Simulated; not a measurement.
This input for rocksalt-structured EuO was spoiled on purpose:

```yaml
crystal:
  lattice:
    - [0.0, 2.5882780426, 2.5882780426]
    - [2.5882780426, 0.0, 2.5882780426]
    - [2.5882780426, 2.5882780426, 0.0]
  atoms:
    - { symbol: Eu, position: [0.5, 0.5, 0.5], spin: 7.0 }
    - { symbol: O, position: [0.0, 0.0, 0.0] }
basis:
  ecutwfc: 420
  ecutrho_ratio: 4
kpoints:
  mp_grid: { grid: [10, 10, 10] }
hamiltonian:
  xc: pbe
  hubbard: { sites: [{ species: Eu, l: f, u_eff: 6.0 }] }
scf:
  occupations: { method: methfessel_paxton, width: 2.0 }
  max_iter: 60
output:
  forces: true
  stress: true
magnetization:
  spin_polarized: true
```

Launched as:
```sh
dft run input.yaml --threads 4 --pin off --max-ram 7168MiB --backend cpu --events-out ev --progress --plain --runs-dir out
```

**Question.** What is wrong with it?

**Answer.** A smearing of electronvolts. Against the sound input: scf.occupations: {"method": "gaussian", "width": 0.05} → {"method": "methfessel_paxton", "width": 2.0} (the cap on iterations is only a precaution).

What the program printed:

```
SCF iter   1: F=—  HF=-9335.947229 eV  |F-HF|=—  |Δ(HF+E_count)|=         —  Δρ=7.51e-2 (↑7.51e-2 ↓7.09e-2)  dr2=6.31e0  dr2_m=4.15e-1  M=6.878 μB ∫|m|=6.926 μB  β_m=0.30  ethr=3.10e-3  ⟨swp⟩=4.4  Hψ=8743  notcnv=0
SCF iter   2: F=—  HF=-9335.310424 eV  |F-HF|=—  |Δ(HF+E_count)|=   6.37e-1  Δρ=4.20e-2 (↑4.20e-2 ↓3.78e-2)  dr2=1.65e0  dr2_m=2.08e-1  M=6.915 μB ∫|m|=7.009 μB  β_m=0.44  ethr=3.10e-3  ⟨swp⟩=2.1  Hψ=4273  notcnv=0
SCF iter   3: F=—  HF=-9335.732428 eV  |F-HF|=—  |Δ(HF+E_count)|=   4.22e-1  Δρ=2.46e-2 (↑2.46e-2 ↓1.62e-2)  dr2=3.57e-1  dr2_m=4.44e-2  M=6.944 μB ∫|m|=7.140 μB  β_m=0.72  ethr=3.10e-3  ⟨swp⟩=2.5  Hψ=3701  notcnv=0
SCF iter   4: F=—  HF=-9335.955879 eV  |F-HF|=—  |Δ(HF+E_count)|=   2.23e-1  Δρ=6.45e-3 (↑6.45e-3 ↓4.64e-3)  dr2=2.59e-2  dr2_m=4.89e-3  M=6.884 μB ∫|m|=7.262 μB  β_m=0.80  ethr=1.55e-3  ⟨swp⟩=2.0  Hψ=4189  notcnv=0
SCF iter   5: F=—  HF=-9336.024358 eV  |F-HF|=—  |Δ(HF+E_count)|=   6.85e-2  Δρ=7.97e-3 (↑7.97e-3 ↓3.26e-3)  dr2=3.60e-2  dr2_m=4.11e-3  M=6.857 μB ∫|m|=7.199 μB  β_m=0.80  ethr=1.13e-4  ⟨swp⟩=1.5  Hψ=2608  notcnv=0
SCF iter   6: F=—  HF=-9336.048079 eV  |F-HF|=—  |Δ(HF+E_count)|=   2.37e-2  Δρ=2.20e-3 (↑2.20e-3 ↓1.79e-3)  dr2=3.14e-3  dr2_m=9.11e-5  M=6.864 μB ∫|m|=7.199 μB  β_m=0.78  ethr=1.13e-4  ⟨swp⟩=2.1  Hψ=2907  notcnv=0
SCF iter   7: F=—  HF=-9336.054990 eV  |F-HF|=—  |Δ(HF+E_count)|=   6.91e-3  Δρ=2.07e-3 (↑2.07e-3 ↓1.92e-3)  dr2=1.86e-3  dr2_m=6.10e-4  M=6.910 μB ∫|m|=7.197 μB  β_m=0.78  ethr=1.37e-5  ⟨swp⟩=2.1  Hψ=3735  notcnv=0
SCF iter   8: F=—  HF=-9336.055428 eV  |F-HF|=—  |Δ(HF+E_count)|=   4.38e-4  Δρ=7.34e-4 (↑7.34e-4 ↓3.30e-4)  dr2=2.31e-4  dr2_m=5.42e-5  M=6.918 μB ∫|m|=7.197 μB  β_m=0.89  ethr=8.10e-6  ⟨swp⟩=2.0  Hψ=3129  notcnv=0
...
SCF iter   3: F=—  HF=-9336.060386 eV  |F-HF|=—  |Δ(HF+E_count)|=   3.14e-4  S|Δr|=    0.00e0  Δρ=4.18e-4 (↑4.18e-4 ↓2.72e-4)  dr2=1.66e-4  dr2_m=2.42e-6  M=6.929 μB ∫|m|=7.199 μB  β_m=0.36  ethr=1.31e-7  ⟨swp⟩=2.0  Hψ=3779  notcnv=0
SCF iter   4: F=—  HF=-9336.060350 eV  |F-HF|=—  |Δ(HF+E_count)|=   3.57e-5  S|Δr|=    0.00e0  Δρ=8.56e-5 (↑7.94e-5 ↓8.56e-5)  dr2=7.32e-6  dr2_m=6.37e-7  M=6.928 μB ∫|m|=7.198 μB  β_m=0.51  ethr=1.31e-7  ⟨swp⟩=2.2  Hψ=3182  notcnv=0
SCF iter   5: F=—  HF=-9336.060350 eV  |F-HF|=—  |Δ(HF+E_count)|=   4.95e-7  S|Δr|=    0.00e0  Δρ=3.99e-5 (↑3.99e-5 ↓3.97e-5)  dr2=1.42e-6  dr2_m=1.19e-7  M=6.928 μB ∫|m|=7.198 μB  β_m=0.70  ethr=3.18e-8  ⟨swp⟩=1.5  Hψ=2520  notcnv=0
SCF iter   6: F=-9336.060350 eV  HF=-9336.060350 eV  |F-HF|=1.09e-8  |Δ(HF+E_count)|=   4.11e-8  S|Δr|=    0.00e0  Δρ=8.53e-6 (↑8.49e-6 ↓8.53e-6)  dr2=5.85e-8  dr2_m=6.69e-9  M=6.928 μB ∫|m|=7.199 μB  ethr=4.35e-10  ⟨swp⟩=4.1  Hψ=9887  notcnv=0
```

```
SCF 1 converged in 6 iterations: F = -9336.060350 eV  dr2 = 5.85e-8
SCF converged after 15 iterations (9 of them in the search for the orbital order of the open f shells)
Magnetization: 6.9280 μB (14.9640 up, 8.0360 down)
Absolute magnetization: 7.1986 μB (∫|ρ↑−ρ↓|, with the PAW one-centre terms)
Per-site moments (μB) at R_I (Å): [(6.72407, 1.06766), (-0.12458, 1.06766)]
Free energy (F): -9336.060350 eV
E sigma→0 (E₀):  -9336.292209 eV
Entropy (-TS):   0.927437 eV (463.718 meV/atom)
Fermi energy:    12.958168 eV
Step filling:    the computed levels leave a gap of 0.3673 eV = 0.2 smearing widths at the electron count; against every level under it full and every level over it empty, smearing changes F+E_penalty+E_count by +490.527 meV and its σ→0 estimate by +258.668 meV
--- Forces (eV/Å), atoms counted from 1 ---
  atom   1  Eu     0.00000000     0.00000000     0.00000000
  atom   2  O      0.00000000     0.00000000     0.00000000
--- Stress (GPa, compression-positive) ---
       -2.661989       0.000000       0.000000
        0.000000      -2.661989       0.000000
        0.000000       0.000000      -2.661989
  P = ⅓ Tr σ = -2.6620 GPa (-26.620 kbar)
```

The run converged all the same; its warnings (filled band counts differ across k points) point to the fault. Its energy lies 133 meV/atom from the sound one. Run time: 2.9 s on 4 threads of AMD EPYC 9R45 96-Core Processor (Zen 5), on a shared host, peak memory 0.49 GiB. The run before the change (PBE+U (U_eff = 6 eV on Eu 4f), 420 eV, 10×10×10 mesh) gave:

| run | P (GPa) | gap on the mesh (eV) | cell moment (μB) | largest force component (eV/Å) |
| --- | --- | --- | --- | --- |
| sound | 0.0 | 0.39 | 7.00 | 0.000 |
| spoiled | -2.7 | 0.37 | 6.93 | 0.000 |

The two runs also differ in their start: the sound one had the moments 7.44, 0.00 μB typed, and went on from the state of an earlier run.

The start was a prototype's sites filled with these elements; the Crystallography Open Database holds the compound in this structure.

Of that run: The run wasn't fully tested for a lower electronic state.
